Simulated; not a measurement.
input.yaml

```yaml
crystal:
  lattice:
    - [0.0, 3.0939198942, 3.0939198942]
    - [3.0939198942, 0.0, 3.0939198942]
    - [3.0939198942, 3.0939198942, 0.0]
  atoms:
    - { symbol: Ti, position: [0.125, 0.125, 0.125], spin: 1.645 }
    - { symbol: Ti, position: [0.875, 0.875, 0.875], spin: 1.645 }
hamiltonian:
  xc: pbe
  pseudopotentials:
    kind: paw
    paw:
      Ti: "pseudopotentials/Ti.paw"
basis:
  ecutwfc: 420
  fft_grid_basis: typed
kpoints:
  mp_grid: { grid: [15, 15, 15], shift: [0, 0, 0] }
magnetization:
  spin_polarized: true
scf:
  occupations: { method: fermi_dirac, width: 0.05 }
output:
  stress: true
```

Output

```
Engine: dft, aarch64-unknown-linux-gnu
Pseudopotentials: kind: paw
Pseudopotential: Ti, paw, valence charge 12, recommended cutoff 420 eV (normal) 
Functional definition: PBE
  parameter kappa = 0.804
  parameter beta = 0.06672455060314922
  exchange = pbe_x(kappa = kappa, mu = beta*pi^2/3)
  correlation = pbe_c(beta = beta)
Crystal: 2 atoms, lattice volume = 59.232 Å³
Basis set: ecut = 420 eV, 1139 PW (Γ)
Bands: 18, of which v1, the nominal top of the filled ones, is band 12 counted from 1 (11 counted from 0)
Symmetry: 48 space group operations
Space group: Fd-3m (ITA 227), of the structure as read, at distance tolerance 3.9e-5 Å
Magnetic group: BNS 227.128 (UNI 1630), of the structure as read, at distance tolerance 3.9e-5 Å
k-points: 120 of 3375
Non-local potential: Ti, projectors of the file, l = 0: 3, l = 1: 2, l = 2: 3, l = 3: 1
PAW form: soft (Blöchl's): semilocal exchange-correlation on the pseudo side does not see the compensation charge
PAW one-centre angular grid: Ti, 590 points (default); XC on 64 Gauss nodes
Initial density: superposition of atomic densities (chi_scale 0.1, normalization cell)
Starting moments: Σ|m| = 3.29 μB on 2 of 2 sites
Initial wavefunctions: pseudopotential atomic-orbital guess
Functional: x = pbe(κ = 0.804, μ = 0.2195149727645171), c = pbe(β = 0.06672455060314922)
iter 1 solved again at ethr=4.21e-4 eV; its pass at ethr=3.10e-3 eV (dr2=1.01e-1 eV) is discarded
SCF iter   1: F=—  HF=-4994.065517 eV  |F-HF|=—  |Δ(HF+E_count)|=         —  Δρ=1.66e-2 (↑1.66e-2 ↓7.61e-3)  dr2=1.03e-1  dr2_m=6.29e-2  M=3.530 μB ∫|m|=3.534 μB  β_m=0.30  ethr=4.21e-4  ⟨swp⟩=1.0  Hψ=22946  notcnv=0
Mixer restart at iter 1: flushing history
spin=Collinear: Kerker preconditioning applied to the charge; magnetization (m = ρ↑ − ρ↓) channel mixes plain (no charge-response kernel on spin).
SCF iter   2: F=—  HF=-4994.421731 eV  |F-HF|=—  |Δ(HF+E_count)|=   3.56e-1  Δρ=1.48e-2 (↑1.48e-2 ↓5.84e-3)  dr2=1.06e-1  dr2_m=4.58e-2  M=3.877 μB ∫|m|=3.880 μB  β_m=0.65  ethr=4.21e-4  ⟨swp⟩=2.0  Hψ=5860  notcnv=0
SCF iter   3: F=—  HF=-4994.867188 eV  |F-HF|=—  |Δ(HF+E_count)|=   4.45e-1  Δρ=1.41e-2 (↑1.41e-2 ↓7.82e-3)  dr2=8.42e-2  dr2_m=5.75e-2  M=4.418 μB ∫|m|=4.421 μB  β_m=0.47  ethr=4.21e-4  ⟨swp⟩=2.0  Hψ=6716  notcnv=0
SCF iter   4: F=—  HF=-4994.987322 eV  |F-HF|=—  |Δ(HF+E_count)|=   1.20e-1  Δρ=6.42e-3 (↑6.42e-3 ↓3.07e-3)  dr2=1.96e-2  dr2_m=9.69e-3  M=4.701 μB ∫|m|=4.705 μB  β_m=0.71  ethr=3.51e-4  ⟨swp⟩=2.0  Hψ=6700  notcnv=0  defer=4
SCF iter   5: F=—  HF=-4995.018341 eV  |F-HF|=—  |Δ(HF+E_count)|=   3.10e-2  Δρ=3.43e-3 (↑3.43e-3 ↓2.85e-3)  dr2=9.10e-4  dr2_m=5.16e-3  M=4.947 μB ∫|m|=4.953 μB  β_m=0.72  ethr=8.17e-5  ⟨swp⟩=2.1  Hψ=8373  notcnv=0  defer=7
SCF iter   6: F=—  HF=-4995.022000 eV  |F-HF|=—  |Δ(HF+E_count)|=   3.66e-3  Δρ=1.99e-3 (↑1.99e-3 ↓1.45e-3)  dr2=4.78e-4  dr2_m=1.53e-3  M=4.900 μB ∫|m|=4.906 μB  β_m=0.86  ethr=3.79e-6  ⟨swp⟩=2.5  Hψ=6711  notcnv=0  defer=7
SCF iter   7: F=—  HF=-4995.023578 eV  |F-HF|=—  |Δ(HF+E_count)|=   1.58e-3  Δρ=3.02e-4 (↑3.02e-4 ↓1.39e-4)  dr2=5.21e-5  dr2_m=2.17e-5  M=4.849 μB ∫|m|=4.855 μB  β_m=0.81  ethr=1.99e-6  ⟨swp⟩=2.4  Hψ=8086  notcnv=0  defer=10
SCF iter   8: F=—  HF=-4995.023574 eV  |F-HF|=—  |Δ(HF+E_count)|=   3.89e-6  Δρ=1.19e-4 (↑1.19e-4 ↓8.91e-5)  dr2=5.31e-6  dr2_m=5.37e-6  M=4.850 μB ∫|m|=4.856 μB  β_m=0.91  ethr=2.17e-7  ⟨swp⟩=2.1  Hψ=5769  notcnv=0  defer=10
SCF iter   9: F=—  HF=-4995.023577 eV  |F-HF|=—  |Δ(HF+E_count)|=   2.26e-6  Δρ=6.59e-5 (↑6.59e-5 ↓4.21e-5)  dr2=8.59e-7  dr2_m=1.52e-6  M=4.851 μB ∫|m|=4.857 μB  β_m=0.95  ethr=2.21e-8  ⟨swp⟩=2.0  Hψ=5217  notcnv=0  defer=10
SCF iter  10: F=—  HF=-4995.023577 eV  |F-HF|=—  |Δ(HF+E_count)|=   5.66e-7  Δρ=9.98e-6 (↑9.98e-6 ↓8.72e-6)  dr2=4.44e-9  dr2_m=4.66e-8  M=4.852 μB ∫|m|=4.858 μB  β_m=0.98  ethr=3.58e-9  ⟨swp⟩=2.9  Hψ=7221  notcnv=0  defer=10
SCF iter  11: F=-4995.023577 eV  HF=-4995.023577 eV  |F-HF|=9.16e-10  |Δ(HF+E_count)|=   3.86e-8  Δρ=1.11e-6 (↑1.06e-6 ↓1.11e-6)  dr2=2.51e-10  dr2_m=5.67e-10  M=4.852 μB ∫|m|=4.858 μB  ethr=1.85e-11  ⟨swp⟩=1.1  Hψ=12448  notcnv=0
SCF 1 converged in 11 iterations: F = -4995.023577 eV  dr2 = 2.51e-10
SCF converged after 11 iterations
Magnetization: 4.8517 μB (14.4259 up, 9.5741 down)
Absolute magnetization: 4.8575 μB (∫|ρ↑−ρ↓|, with the PAW one-centre terms)
Spin contamination: 0.0194 ħ² per cell (⟨S²⟩ above its minimum at these occupations)
Per-site moments (μB) at R_I (Å): [(1.7548884747040552, 1.1052579555811457), (1.7548884747040554, 1.1052579555811457)]
Free energy (F): -4995.023577 eV
Harris-Foulkes:  -4995.023577 eV  (|F-HF|=9.16e-10)
Internal energy: -4994.994641 eV  (E = F + TS)
E sigma→0 (E₀):  -4995.009109 eV
Entropy (-TS):   -0.028936 eV (-14.468 meV/atom)
Fermi energy:    6.377089 eV
--- Per-component energies (eV) ---
  E_band       = -473.655183
  E_kinetic    = 543.435570
  E_local      = -2479.779204  (includes V_loc(G=0)·N_el)
  E_nonlocal   = 24.320207
  E_hartree    = 1012.656386
  E_xc         = -191.157705
  E_vxc        = -238.870044  (∫ρ·V_xc dr)
  E_paw        = -2099.350762  (= ΣΔE_a)
  E_vpaw       = -348.074432  (= ΣTr[D̂ρ^β])
  E_aug_tail   = 0.000230  (compensation charges beyond the density's cutoff)
  E_ewald      = -1805.119364
  E_smearing   = -0.028936  (= −TS)
  E_closure    = -0.000000  (closes the sum)
  Σ components = -4995.023577   (vs F -4995.023577, Δ=0.00e0)
--- Stress (GPa, compression-positive) ---
       -1.573265       0.000000      -0.000000
       -0.000000      -1.573265       0.000000
       -0.000000       0.000000      -1.573265
  P = ⅓ Tr σ = -1.5733 GPa (-15.733 kbar)
```

A run of the PBE equation of state behind this (2 atoms in its input) took 4.1 s on 2 threads of Arm Neoverse V1, with a peak memory of 0.34 GiB. The command was `dft run input.yaml --threads 2 --pin off --max-ram 6144MiB --backend cpu --events-out ev --progress --plain --runs-dir out`. The host was shared, and the program was a development build.
